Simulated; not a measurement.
# BaZrO$_{3}$: settings compared

Launch command:

```bash
dft run input.yaml --threads 1 --pin off --max-ram 2560MiB --backend cpu --events-out ev --progress --plain --runs-dir out
```

Input:

```yaml
crystal:
  lattice:
    - [4.17769363, 0.00524391, -0.01549164]
    - [0.00524391, 4.26930438, 0.01427811]
    - [-0.01549164, 0.01427811, 4.21179313]
  atoms:
    - { symbol: O, position: [0.024662, 0.522076, 0.481735] }
    - { symbol: O, position: [0.486151, 0.000549, 0.51269] }
    - { symbol: O, position: [0.487582, 0.477441, 0.988143] }
    - { symbol: Ba, position: [0.993078, 0.019706, 0.01314] }
    - { symbol: Zr, position: [0.52711, 0.51248, 0.478143] }
kpoints:
  mp_grid: { grid: [4, 4, 4], shift: [0.0, 0.0, 0.5] }
magnetization:
  spin_polarized: false
scf:
  occupations: { method: fermi_dirac }
hamiltonian:
  pseudopotentials: { kind: paw }
  xc: pbe
basis:
  ecutwfc: 420
output:
  forces: true
  stress: true
  eigenvalues: true
```

Origin of the cell: a known structure type with other elements, at an estimated volume, so it need not be a known compound.

The smearing width isn't typed, so it takes its default of 0.1 eV.

Output of this run (shortened):

```
Pseudopotentials: kind: paw
Pseudopotential: O, paw, valence charge 6, recommended cutoff 420 eV (normal), O.paw
Pseudopotential: Ba, paw, valence charge 10, recommended cutoff 420 eV (normal), Ba.paw
Pseudopotential: Zr, paw, valence charge 12, recommended cutoff 420 eV (normal), Zr.paw
Functional definition: PBE
  exchange = pbe_x(kappa = kappa, mu = beta*pi^2/3)
  correlation = pbe_c(beta = beta)
Crystal: 5 atoms, lattice volume = 75.119 Å³
Basis set: ecut = 420 eV, 1435 PW (Γ), exchange–correlation on 60×60×60 points (8 copies of the dense FFT grid, shifted against one another)
Bands: 25, of which v1, the nominal top of the filled ones, is band 20 counted from 1 (19 counted from 0)
Symmetry: 1 space group operations
Space group: P1 (ITA 1), of the structure as read, at distance tolerance 4.2e-5 Å
[… 7 lines left out …]
Initial density: superposition of atomic densities (neutral atoms: chi_scale 0, normalization atom), corrected by the library's trained network
Functional: x = pbe(κ = 0.804, μ = 0.219515), c = pbe(β = 0.066725)
SCF iter   1: F=—  HF=-11844.450630 eV  Δρ=1.01e-3  dr2=3.58e-4
SCF iter   2: F=—  HF=-11844.450743 eV  Δρ=5.86e-4  dr2=1.42e-4
SCF iter   3: F=—  HF=-11844.450902 eV  Δρ=4.32e-4  dr2=1.02e-4
SCF iter   4: F=—  HF=-11844.450888 eV  Δρ=9.41e-5  dr2=3.05e-6
SCF iter   5: F=—  HF=-11844.450963 eV  Δρ=2.27e-5  dr2=2.31e-7
SCF iter   6: F=-11844.450963 eV  HF=-11844.450963 eV  Δρ=1.25e-5  dr2=9.51e-8
SCF 1 converged in 6 iterations: F = -11844.450963 eV  dr2 = 9.51e-8
SCF converged after 6 iterations
Free energy (F): -11844.450963 eV
Harris-Foulkes:  -11844.450963 eV  (|F-HF|=7.33e-8)
Internal energy: -11844.450963 eV  (E = F + TS)
E sigma→0 (E₀):  -11844.450963 eV
Entropy (-TS):   -0.000000 eV (-0.000 meV/atom)
Fermi energy:    11.287914 eV
--- Per-component energies (eV) ---
  E_band       = -102.218891
  E_kinetic    = 1031.237683
  E_local      = -1960.129569  (includes V_loc(G=0)·N_el)
  E_nonlocal   = 276.018905
  E_hartree    = 693.082858
  E_xc         = -555.540584
  E_vxc        = -614.758203  (∫ρ·V_xc dr)
  E_paw        = -8652.157182  (= ΣΔE_a)
  E_vpaw       = -220.759284  (= ΣTr[D̂ρ^β])
  E_aug_tail   = 0.007348  (compensation charges beyond the density's cutoff)
  E_ewald      = -2676.970422
  E_smearing   = -0.000000  (= −TS)
  Σ components = -11844.450963   (vs F -11844.450963, Δ=0.00e0)
--- Forces (eV/Å), atoms counted from 1 ---
  atom   1  O     -1.137649    -0.199085    -0.071435
  atom   2  O      0.638798     0.154682    -0.387671
  atom   3  O      0.609051     0.221077     0.234397
  atom   4  Ba     0.616930    -0.089497    -0.500070
  atom   5  Zr    -0.727134    -0.087185     0.724804
  max |Σ_I F_I| component: 2.58e-5 eV/Å
--- Stress (GPa, compression-positive) ---
        2.883774      -0.310663       0.266155
       -0.310663      -1.297259      -0.327285
        0.266155      -0.327285       0.494331
  P = ⅓ Tr σ = 0.6936 GPa (6.936 kbar)
```

The same input was run again with these changes:

1. `crystal.symmetry` default → { detect: false }; `accuracy` default → high
2. `scf.mixing.algorithm` default → msr1; `scf.mixing.beta` default → 0.05
3. `scf.mixing.algorithm` default → msr1; `scf.mixing.beta` default → 0.2
4. `hamiltonian.dispersion` default → d4

```json
{"run": "base", "end": "converged", "SCF iterations": "6", "P (GPa)": "0.69", "max force component (eV/Å)": "1.138", "moment (μB)": "–", "ΔE(σ→0) (meV/atom)": "0"}
{"run": "1", "end": "converged", "SCF iterations": "9", "P (GPa)": "0.69", "max force component (eV/Å)": "1.138", "moment (μB)": "–", "ΔE(σ→0) (meV/atom)": "0.00"}
{"run": "2", "end": "converged", "SCF iterations": "10", "P (GPa)": "0.69", "max force component (eV/Å)": "1.138", "moment (μB)": "–", "ΔE(σ→0) (meV/atom)": "0.00"}
{"run": "3", "end": "converged", "SCF iterations": "10", "P (GPa)": "0.69", "max force component (eV/Å)": "1.138", "moment (μB)": "–", "ΔE(σ→0) (meV/atom)": "0.00"}
{"run": "4", "end": "converged", "SCF iterations": "6", "P (GPa)": "-1.47", "max force component (eV/Å)": "1.147", "moment (μB)": "–", "ΔE(σ→0) (meV/atom)": "–"}
```

Energies are compared only where functional, datasets, charge and starting cell are the same.

Time of the base run: 5.3 s on 1 thread of Arm Neoverse V2 (shared host), peak memory 0.33 GiB, from the program's own first density.
